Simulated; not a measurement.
(110) slab of rocksalt MgSe, 13.5 Å thick as cut, bare faces

PAW, plane waves, no spin–orbit coupling unless named; atoms relaxed with PBEsol, the curve by HSE06. The curve holds the local part of the PAW potentials, so its shape inside matter depends on the files.

```cif
data_structure
_symmetry_space_group_name_H-M 'P 1'
_symmetry_Int_Tables_number 1
_cell_length_a 3.8536
_cell_length_b 5.4497
_cell_length_c 26.4874
_cell_angle_alpha 90.000
_cell_angle_beta 90.000
_cell_angle_gamma 90.000
_cell_volume 556.26
loop_
_atom_site_label
_atom_site_type_symbol
_atom_site_fract_x
_atom_site_fract_y
_atom_site_fract_z
_atom_site_occupancy
Se1 Se 0.49929 0.99980 0.75850 1
Se2 Se 0.49933 0.99968 0.46515 1
Se3 Se 0.49928 0.99982 0.61084 1
Se4 Se 0.49934 0.99967 0.31989 1
Se5 Se 0.99932 0.49974 0.53449 1
Se6 Se 0.99931 0.49977 0.24118 1
Se7 Se 0.99949 0.49990 0.67975 1
Se8 Se 0.99939 0.49962 0.38880 1
Mg1 Mg 0.99896 0.99984 0.53997 1
Mg2 Mg 0.99933 0.00009 0.25612 1
Mg3 Mg 0.99898 0.99978 0.69047 1
Mg4 Mg 0.99933 0.99974 0.39552 1
Mg5 Mg 0.49955 0.49949 0.74354 1
Mg6 Mg 0.49928 0.49978 0.45968 1
Mg7 Mg 0.49902 0.49982 0.60415 1
Mg8 Mg 0.49933 0.49983 0.30917 1
```

Planar mean of the electrostatic potential energy along the normal, from the vacuum level:

z (Å), v (eV) and a bar:
```
     0.00       0.00 ##############################
     0.29       0.00 ##############################
     0.74       0.00 ##############################
     1.03       0.00 ##############################
     1.32       0.00 ##############################
     1.62       0.00 ##############################
     2.06       0.00 ##############################
     2.35       0.00 ##############################
     2.65       0.00 ##############################
     3.09       0.00 ##############################
     3.38      -0.01 ##############################
     3.68      -0.02 ##############################
     4.12      -0.06 ##############################
     4.41      -0.13 ##############################
     4.71      -0.29 #############################
     5.00      -0.65 ############################
     5.44      -2.24 ########################
     5.74      -4.53 ##################
     6.03      -6.34 #############
     6.47      -9.63 ####
     6.77     -10.89 
     7.06      -9.41 ####
     7.36      -6.73 ############
     7.80      -8.86 ######
     8.09     -10.92 
     8.39     -10.46 ##
     8.83      -7.15 ###########
     9.12      -5.67 ###############
     9.42      -4.93 #################
     9.86      -7.12 ###########
    10.15      -9.45 ####
    10.45     -10.88 
    10.74      -9.80 ###
    11.18      -5.91 ##############
    11.48      -6.10 #############
    11.77      -8.71 ######
    12.21     -10.92 
    12.51      -9.42 ####
    12.80      -7.11 ###########
    13.24      -5.14 ################
    13.54      -6.26 #############
    13.83      -8.29 #######
    14.13     -10.47 ##
    14.57      -9.88 ###
    14.86      -7.22 ##########
    15.16      -5.53 ###############
    15.60      -8.59 #######
    15.89     -10.69 #
    16.19     -10.38 ##
    16.48      -8.17 ########
    16.92      -5.39 ###############
    17.22      -5.10 ################
    17.51      -6.40 #############
    17.95      -9.49 ####
    18.25     -11.04 
    18.54     -10.08 ###
    18.98      -6.50 ############
    19.28      -8.01 ########
    19.57     -10.55 #
    19.87     -10.50 #
    20.31      -7.23 ##########
    20.60      -5.45 ###############
    20.90      -3.29 #####################
    21.34      -0.95 ###########################
    21.63      -0.42 #############################
    21.93      -0.19 #############################
    22.22      -0.08 ##############################
    22.66      -0.02 ##############################
    22.96      -0.01 ##############################
    23.25       0.00 ##############################
    23.69       0.00 ##############################
    23.99       0.00 ##############################
    24.28       0.00 ##############################
    24.72       0.00 ##############################
    25.02       0.00 ##############################
    25.31       0.00 ##############################
    25.60       0.00 ##############################
    26.05       0.00 ##############################
    26.34       0.00 ##############################
```

(1) How far below the vacuum level do the top filled and the lowest empty level lie, by each functional?

Answers

(1) PBEsol: 4.96 and 3.79 eV (gap 1.17 eV, a 6×4×1 mesh); HSE06: 5.46 and 3.39 eV (gap 2.07 eV, a 4×3×1 mesh). Either level can be a surface state and not a band edge of the crystal.

Timing: 4 timed runs behind this (inputs of 2 to 16 atoms) took 3.1 to 86 s of wall time each, on one NVIDIA GB200 GPU, with 8 threads of Arm Neoverse V2. Among them: PBEsol single point (2 atoms), 3.1 s; HSE06 single point (2 runs, 2 to 16 atoms), 12 to 86 s each. Launch command: `dft run in.yaml --threads 8 --pin off --max-ram 118750MiB --runs-dir r --events-out ev --progress --plain --backend cuda --devices 0, --max-vram 170GiB`. Each time covers all that its run computed. The hosts were shared, so the times are rough. The program was a development build.
